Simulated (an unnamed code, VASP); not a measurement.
## Two plane-wave programs on Ba3HfO

File INCAR:

```
SYSTEM = Ba3HfO
  PREC = Accurate
  ENCUT = 600
  EDIFF = 1E-6
  ISMEAR = 0
  SIGMA = 0.1
  LREAL = .FALSE.
  LASPH = .TRUE.
  NELM = 100
  ALGO = Normal
  ISIF = 3
  LWAVE = .FALSE.
  LCHARG = .FALSE.
  GGA = PE
  IBRION = 2
  NSW = 90
  EDIFFG = -0.04
```

The input KPOINTS:

```
regular mesh
0
G
  4 4 4
  0 0 0
```

POSCAR

```
Ba3HfO
1.0
    4.9448914800      0.0000000000      0.0000000000
    0.0000000000      4.9448914800      0.0000000000
    0.0000000000      0.0000000000      4.9448914800
Ba Hf O
3 1 1
Direct
    0.5000000000      0.5000000000      0.0000000000
    0.5000000000      0.0000000000      0.5000000000
    0.0000000000      0.5000000000      0.5000000000
    0.0000000000      0.0000000000      0.0000000000
    0.5000000000      0.5000000000      0.5000000000
```

Input for the unnamed code:

```yaml
crystal:
  lattice:
    - [4.94489148, 0.0, 0.0]
    - [0.0, 4.94489148, 0.0]
    - [0.0, 0.0, 4.94489148]
  atoms:
    - { symbol: Ba, position: [0.5, 0.5, 0.0] }
    - { symbol: Ba, position: [0.5, 0.0, 0.5] }
    - { symbol: Ba, position: [0.0, 0.5, 0.5] }
    - { symbol: Hf, position: [0.0, 0.0, 0.0] }
    - { symbol: O, position: [0.5, 0.5, 0.5] }
basis:
  ecutwfc: 420
kpoints:
  mp_grid: { grid: [4, 4, 4] }
hamiltonian:
  xc: pbe
scf:
  occupations: { method: gaussian, width: 0.1 }
  lower_state_search: "off"
output:
  forces: true
  stress: true
  eigenvalues: true
relax:
  adjacent_minimum: "off"
  f_tol: 0.04
  max_steps: 70
  cell: { stress_tol: 0.4 }
```

Change from the starting cell: species swapped into the BaRuO3 type (Pm-3m, No. 221).

Alike in both runs: task relaxation of cell and atoms; functional PBE; k mesh 4 × 4 × 4; occupations gaussian, width 0.1 eV; no spin polarisation.

|  | VASP | unnamed code |
| --- | --- | --- |
| version | VASP 6.6.1 | unnamed code |
| potentials or method | VASP PAW PBE potentials, release 64 (Ba_sv, Hf_pv, O) | scalar-relativistic, plane waves, PAW |
| plane-wave cutoff (eV) | 600 | 420 |
| valence electrons in the cell | 46 | 62 |

The unnamed code gave:

| Quantity | Value |
| --- | --- |
| gap on the k mesh at the Fermi level, each at its own relaxed structure (eV) | none |
| relaxed volume (Å³/atom) | 32.68 |
| relaxed cell length with the largest relative difference (Å) | 5.467 |
| energy change over the relaxation (meV/atom) | -345 |

Q: What did VASP give for the same quantities?

A: gap on the k mesh at the Fermi level, each at its own relaxed structure (eV): none; relaxed volume (Å³/atom): 33.68; relaxed cell length with the largest relative difference (Å): 5.522; energy change over the relaxation (meV/atom): -435.

A gap of «none» marks a metal or a gap that the smearing closes. The two sets of potentials don't hold the same shells in valence.

Caveats: the volume moved by over 15 % (VASP). Spin-orbit coupling is left out, which matters for the levels of Ba, Hf.

Run times:

- unnamed code: 31 s of wall time on 1 thread of an Arm Neoverse V1, started by `dft run input.yaml --threads 1 --pin off --max-ram 2560MiB --backend cpu --events-out ev --progress --plain --runs-dir out`.

Each time is that of a single run on a host shared with other jobs, which can slow it. The unnamed code's time covers its whole relaxation, of 7 steps. The unnamed code was a development build. These times show the scale of the cost.
